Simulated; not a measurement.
## A strain series on LaP (zincblende): uniaxial along x, other directions held

LaP built on the zincblende prototype, relaxed with r2SCAN in a plane-wave code, then strained (uniaxial along x, other directions held; changes of length per length, axes as in the cell below) with the atoms relaxed again within the symmetry that is left. The symmetry is F-43m (No. 216, cubic); a = 6.633 Å in the conventional setting, 36.48 Å³ an atom. La is surrounded by 4 P at 2.87 Å; P is surrounded by 4 La at 2.87 Å. The cell comes from a prototype generator: it can be a known phase or a hypothetical one. Spin polarisation is off.

```xyz
2
Lattice="0.0000 3.3164 3.3164 3.3164 0.0000 3.3164 3.3164 3.3164 0.0000" Properties=species:S:1:pos:R:3 pbc="T T T"
La    0.0000    0.0000    0.0000
P     1.6582    1.6582    1.6582
```

Gaps are the least over each mesh (HSE06 4×4×4 when unstrained) and the special points, which keep their unstrained names; stress is the change from the unstrained cell, compression positive.

| strain (%) | gap, HSE06 (eV) | edges, HSE06 | stress along the strain, r2SCAN (GPa) | energy rise, r2SCAN (meV/atom) |
| --- | --- | --- | --- | --- |
| -3.75 | 1.955 | W | – | – |
| 0.0 | 2.107 | W | 0.00 | 0.0 |
| +1.0 | 2.099 | (0.240, -1/2, -0.260) | -0.51 | 0.6 |
| +1.54 | 2.095 | W | – | – |
| +4.52 | 2.065 | (0.208, -1/2, -0.292) | -2.35 | 12.1 |

Between zero and the nearest strains the slope of the HSE06 gap against strain is +0.041 eV per percent for negative and -0.009 for positive strain; it falls either way, as happens when edge states split or other valleys take over.

The runs are scalar-relativistic, without spin-orbit coupling.

Where an edge lies off the special points, it is a point of the mesh or the k point where a search put PBE's edge or least direct gap, reused for the other functionals, whose own edges may lie a little apart.

Coordinates of k points refer to the reciprocal vectors of the primitive cell of the runs.

The meshes of the hybrids are coarse, so their gaps aren't converged to the digits shown.

Wall times with 2 atoms in the input: r2SCAN single point (3 runs), 2.1 to 4.9 s each; HSE06 single point (5 runs), 20 to 42 s each. They ran on 4 threads of Arm Neoverse N1 or Arm Neoverse V1 (where recorded). Launch command of the longest: `dft run input.yaml --threads 4 --pin off --max-ram 3686MiB --backend cpu --events-out ev --progress --plain --runs-dir out`. The times give a sense of scale, and aren't a controlled comparison. Some hosts were shared with other jobs. The program was a development build.
